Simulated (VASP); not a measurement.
**VASP 6.6.1, LDA single-point calculation, ScAlN$_{2}$ (distorted ordered alloy on wurtzite lattice)**

INCAR

```
EDIFF = 1E-7
NELM = 120
LWAVE = .FALSE.
LREAL = .FALSE.
ISIF = 2
ENCUT = 520
SIGMA = 0.02
LELF = .TRUE.
NBANDS = 20
NSW = 0
ISMEAR = -1
PREC = Accurate
GGA = CA
LCHARG = .TRUE.
IBRION = -1
LASPH = .TRUE.
```

KPOINTS

```
KPOINTS created by Atomic Simulation Environment
0
Gamma
8 8 4
0 0 0
```

POSCAR

```
Al Sc N
 1.0000000000000000
     3.2543000000000002    0.0189000000000000    0.0137000000000000
    -1.6108000000000000    2.8887000000000000   -0.0285000000000000
     0.0212000000000000   -0.0390000000000000    5.3551000000000002
 Al  Sc  N
   1   1   2
Cartesian
  0.0420594500000000  1.9170025200000000  0.0275791400000000
  1.6936761200000001  1.0091626799999998  2.4483531699999999
  0.0408653500000001  1.9293531000000002  1.8266666000000000
  1.6478010100000002  0.8562138000000000  4.8230505800000003
```

VASP ran with the recommended LDA PAW datasets (24 valence electrons in the cell).

Command

```
mpirun -np 1 vasp_std
```

From OUTCAR

```
k-points           NKPTS =    132   k-points in BZ     NKDIM =    132   number of bands    NBANDS=     20

   NELECT =      24.0000    total number of electrons

   dimension x,y,z NGX =    24 NGY =   28 NGZ =   40
   dimension x,y,z NGXF=    48 NGYF=   56 NGZF=   80

  energy-cutoff  :      520.00
  volume of cell :       50.50
      direct lattice vectors                 reciprocal lattice vectors
     3.254300000  0.018900000  0.013700000     0.306293681  0.170796120  0.000031302
    -1.610800000  2.888700000 -0.028500000    -0.002014723  0.345077902  0.002521101
     0.021200000 -0.039000000  5.355100000    -0.000794316  0.001399566  0.186751213

 k-points in reciprocal lattice and weights: KPOINTS created by Atomic Simulation Env
   0.00000000  0.00000000  0.00000000       0.004
   0.12500000  0.00000000 -0.00000000       0.008
   0.25000000  0.00000000 -0.00000000       0.008
   0.37500000  0.00000000 -0.00000000       0.008
   0.50000000  0.00000000 -0.00000000       0.004
  -0.00000000  0.12500000  0.00000000       0.008
   0.12500000  0.12500000 -0.00000000       0.008
   0.25000000  0.12500000  0.00000000       0.008
   ...

 E-fermi :   4.4549

 k-point     1 :       0.0000    0.0000    0.0000
  band No.  band energies     occupation
      1     -42.9261      2.00000
      2     -22.0071      2.00000
      3     -21.8402      2.00000
      4     -21.8284      2.00000
      5      -9.7010      2.00000
      6      -8.0713      2.00000
      7      -0.4101      2.00000
      8       1.5767      2.00000
      9       1.7320      2.00000
     10       3.3642      2.00000
     11       3.6003      2.00000
     12       3.9368      2.00000
     13       7.2599      0.00000
     14       8.2287      0.00000
     15       8.3495      0.00000
     16       9.7125      0.00000
     17      11.2482      0.00000
     18      11.7322      0.00000
     19      12.0580      0.00000
     20      13.1549      0.00000

 k-point     2 :       0.1250    0.0000   -0.0000
  band No.  band energies     occupation
      1     -42.9183      2.00000
      2     -22.0048      2.00000
      3     -21.9112      2.00000
      4     -21.8434      2.00000
      5      -9.5336      2.00000
      6      -7.9880      2.00000
      7      -0.2464      2.00000
      8       1.4709      2.00000
      9       1.7783      2.00000
     10       2.9780      2.00000
     11       3.4670      2.00000
     12       3.5689      2.00000
     13       7.7549      0.00000
     14       8.0904      0.00000
     15       8.3415      0.00000
     16       9.6156      0.00000
     17      11.2847      0.00000
     18      11.7448      0.00000
     19      12.0380      0.00000
     20      13.3023      0.00000

 k-point     3 :       0.2500    0.0000   -0.0000
  band No.  band energies     occupation
      1     -42.8996      2.00000
      2     -22.1178      2.00000
      3     -21.9576      2.00000
      4     -21.8800      2.00000
      5      -9.1006      2.00000
      6      -7.8045      2.00000
      7       0.0934      2.00000
      8       1.1235      2.00000
      9       1.7505      2.00000
     10       2.0860      2.00000
     11       3.2772      2.00000
     12       3.5516      2.00000
     13       7.2452      0.00000
     14       8.1696      0.00000
     15       8.8606      0.00000
     16       9.4444      0.00000
     17      10.8478      0.00000
     18      11.4964      0.00000
     19      12.3733      0.00000
     20      13.6269      0.00000

 k-point     4 :       0.3750    0.0000   -0.0000
  band No.  band energies     occupation
      1     -42.8807      2.00000
      2     -22.2900      2.00000
      3     -21.9382      2.00000
      4     -21.9159      2.00000
      5      -8.6022      2.00000
      6      -7.6578      2.00000
      7      -0.1689      2.00000
      8       0.9019      2.00000
      9       1.4733      2.00000
     10       2.2892      2.00000
     11       3.1579      2.00000
     12       3.6044      2.00000
     13       6.8650      0.00000
     14       8.4087      0.00000
     15       8.6385      0.00000
     16       9.0136      0.00000
     17      10.4879      0.00000
     18      10.8867      0.00000
     19      12.2717      0.00000
     20      13.9258      0.00000

 k-point     5 :       0.5000    0.0000   -0.0000
  band No.  band energies     occupation
      1     -42.8729      2.00000
      2     -22.3605      2.00000
      3     -21.9342      2.00000
      4     -21.9254      2.00000
      5      -8.3614      2.00000
      6      -7.6175      2.00000
      7      -0.5285      2.00000
      8       0.9128      2.00000
      9       1.5697      2.00000
     10       2.3284      2.00000
     11       3.1555      2.00000
     12       3.6812      2.00000
     13       6.8421      0.00000
     14       8.1909      0.00000
     15       8.6756      0.00000
     16       8.8801      0.00000
     17      10.1397      0.00000
     18      10.5106      0.00000
     19      12.1541      0.00000
     20      14.2303      0.00000

 k-point     6 :      -0.0000    0.1250    0.0000
  band No.  band energies     occupation
      1     -42.9192      2.00000
      2     -22.0030      2.00000
      3     -21.8974      2.00000
      4     -21.8502      2.00000
      5      -9.5414      2.00000
      6      -7.9973      2.00000
      7      -0.2590      2.00000
      8       1.3927      2.00000
      9       1.8499      2.00000
     10       2.7446      2.00000
     11       3.4765      2.00000
     12       3.8186      2.00000
     13       7.7172      0.00000
     14       8.2050      0.00000
     15       8.3230      0.00000
     16       9.6200      0.00000
     17      11.2869      0.00000
     18      11.8422      0.00000
     19      12.0654      0.00000
     20      13.1085      0.00000

 k-point     7 :       0.1250    0.1250   -0.0000
  band No.  band energies     occupation
      1     -42.9068      2.00000
      2     -22.0432      2.00000
      3     -21.9577      2.00000
      4     -21.8836      2.00000
      5      -9.2472      2.00000
      6      -7.8697      2.00000
      7       0.0090      2.00000
      8       1.2186      2.00000
      9       1.7766      2.00000
     10       2.2017      2.00000
     11       3.3494      2.00000
     12       3.5251      2.00000
     13       7.5842      0.00000
     14       7.9860      0.00000
     15       8.9628      0.00000
     16       9.4614      0.00000
     17      10.8593      0.00000
     18      11.7694      0.00000
     19      12.5556      0.00000
     20      13.2422      0.00000

 k-point     8 :       0.2500    0.1250    0.0000
  band No.  band energies     occupation
      1     -42.8880      2.00000
      2     -22.1946      2.00000
      3     -21.9465      2.00000
      4     -21.9361      2.00000
      5      -8.7740      2.00000
      6      -7.7087      2.00000
      7       0.1876      2.00000
      8       0.9916      2.00000
      9       1.3009      2.00000
     10       2.2368      2.00000
     11       2.9149      2.00000
     12       3.5540      2.00000
     13       7.1997      0.00000
     14       7.9774      0.00000
     15       8.8249      0.00000
     16       9.1686      0.00000
     17      10.9607      0.00000
     18      11.4259      0.00000
     19      12.3995      0.00000
     20      13.9416      0.00000

 k-point     9 :       0.3750    0.1250   -0.0000
  band No.  band energies     occupation
      1     -42.8738      2.00000
      2     -22.3166      2.00000
      3     -21.9703      2.00000
      4     -21.9281      2.00000
      5      -8.3740      2.00000
      6      -7.6232      2.00000
      7      -0.2675      2.00000
      8       1.0243      2.00000
      9       1.4342      2.00000
     10       2.1243      2.00000
     11       2.8562      2.00000
     12       3.6592      2.00000
     13       6.8796      0.00000
     14       8.1368      0.00000
     15       8.4471      0.00000
     16       8.8290      0.00000
     17      10.7633      0.00000
     18      10.9658      0.00000
     19      12.3714      0.00000
     20      14.1855      0.00000

 k-point    10 :       0.5000    0.1250   -0.0000
  band No.  band energies     occupation
      1     -42.8726      2.00000
      2     -22.3332      2.00000
      3     -21.9629      2.00000
      4     -21.9266      2.00000
      5      -8.3632      2.00000
      6      -7.6153      2.00000
      7      -0.2865      2.00000
      8       1.0297      2.00000
      9       1.4532      2.00000
     10       2.1060      2.00000
     11       2.8519      2.00000
     12       3.6845      2.00000
     13       6.8803      0.00000
     14       8.0790      0.00000
     15       8.5128      0.00000
     16       8.9061      0.00000
     17      10.6154      0.00000
     18      11.0125      0.00000
     19      12.3336      0.00000
     20      14.0739      0.00000

 ...

  Total        0.6438588     -1.8158794     -2.1728920     -0.0661349     -0.4495798     -0.5539343
  in kB       20.4268039    -57.6098580    -68.9362964     -2.0981690    -14.2631885    -17.5738961
  external PRESSURE =     -35.3731168 kB  Pullay stress =       0.0000000 kB

 POSITION                                       TOTAL-FORCE (eV/Angst)
 -----------------------------------------------------------------------------------
      0.04206      1.91700      0.02758        -0.229671     -0.339261     -2.588091
      1.69368      1.00916      2.44835        -0.499066     -0.999967      1.738466
      0.04087      1.92935      1.82667         0.371054      0.790578      0.972699
      1.64780      0.85621      4.82305         0.357683      0.548650     -0.123074
 -----------------------------------------------------------------------------------
    total drift:                               -0.000049      0.000035     -0.000277

  FREE ENERGIE OF THE ION-ELECTRON SYSTEM (eV)
  ---------------------------------------------------
  free  energy   TOTEN  =       -35.0358171375 eV

  energy  without entropy=      -35.0358171375  energy(sigma->0) =      -35.03581714
```

The gap between bands v and c on the k mesh is 2.52 eV and the least direct gap on the k mesh is 2.76 eV. The pressure is -3.5 GPa and the largest force is 2.62 eV/Å.

Band v is the last that the valence electrons fill when counted band by band, and c is the next.

The run took about 2.3 min on one core of a shared host (Intel Xeon Platinum 8488C) and held 0.25 GiB at most.
